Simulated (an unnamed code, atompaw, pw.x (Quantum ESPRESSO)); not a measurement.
**boron: does the PAW (atompaw) potential hold in the solid?**

* Element: boron (B)
* Generator: atompaw 4.2.0.5
* Type: PAW
* Functional: PBE
* Relativity: scalar-relativistic
* Frozen core: [He]
* Valence charge: 3
* Reference configuration: 2s2 2p1
* Partial waves: 2s (bound): rc 1.70 bohr; 2s channel at 0.6 Ry: rc 2.35 bohr; 2p (bound): rc 2.35 bohr; 2p channel at 0.35 Ry: rc 2.35 bohr; 3d channel at 0.45 Ry: rc 2.35 bohr
* Local potential: bessel scheme, radius 1.75 bohr
* Core correction: smooth core density matched at 1.30 bohr
* Augmentation charge: gaussian compensation charge, radius 2.10 bohr; PAW radius 2.35 bohr; waves and projectors: custom rrkj gramschmidtortho

Atomic tests: cutoffs needed: 10 Ry and 12 Ry (the cutoffs (Ry, on a coarse ladder) from which the occupation-weighted sum of valence levels, in a spherical-Bessel basis at the reference potential, stays within 10 and 1 mRy of its value at 400 Ry); ghost test: no extra level below or beside the all-electron valence levels (s, p, d, f tested) (spherical-Bessel basis up to 400 Ry, 20 bohr box); lowest eigenvalue of the overlap operator: 0.34 (s channel).

Crystal test: fcc B in pw.x 7.5, no spin, 18³ k-points, Fermi–Dirac smearing 0.01 Ry, cutoffs 40/400 Ry. The reference is all-electron LAPW (unnamed code) with the same functional, mesh and smearing; V0 and B0 come from Birch–Murnaghan fits to the pressures at five volumes. Errors are pseudo minus all-electron; Δ is the rms difference of the E(V) curves that follow from these fits, minima aligned, over ±6 % about the mean V0. Mesh and smearing are coarse, so the numbers serve the comparison and aren't converged zero-temperature values; the lattice is a test structure that the element need not adopt.

```
V (Å³/atom)  P all-electron (GPa)  P pseudo (GPa)
      5.603                 14.83           15.97
      5.751                  6.76            7.84
      5.898                 -0.40            0.63
      6.045                 -6.74           -5.77
      6.193                -12.37          -11.43
```

All-electron: a0 = 2.867 Å (V0 = 5.89 Å³/atom), B0 = 270.8 GPa.

Pseudopotential: mean pressure error (GPa): +1.03; a0 (Å): 2.870; a0 error (%): +0.13; B0 error (%): -0.7; Δ (meV/atom): 1.3. The largest radius (2.35 bohr) exceeds half the bond length (1.92 bohr), so the spheres overlap, which is one possible source of error among others.

Q: At the middle volume, how do free energy and pressure move when the wave cutoff is lowered (ecutrho held at 400 Ry)?

A:

```json
{"cutoff (Ry)": "18", "shift of F (meV/atom)": "+10.2", "shift of P (GPa)": "-0.47"}
{"cutoff (Ry)": "24", "shift of F (meV/atom)": "+2.1", "shift of P (GPa)": "-0.14"}
{"cutoff (Ry)": "32", "shift of F (meV/atom)": "+0.7", "shift of P (GPa)": "+0.03"}
```

The 8 pw.x runs together took about 32 s on one core of a shared server CPU.
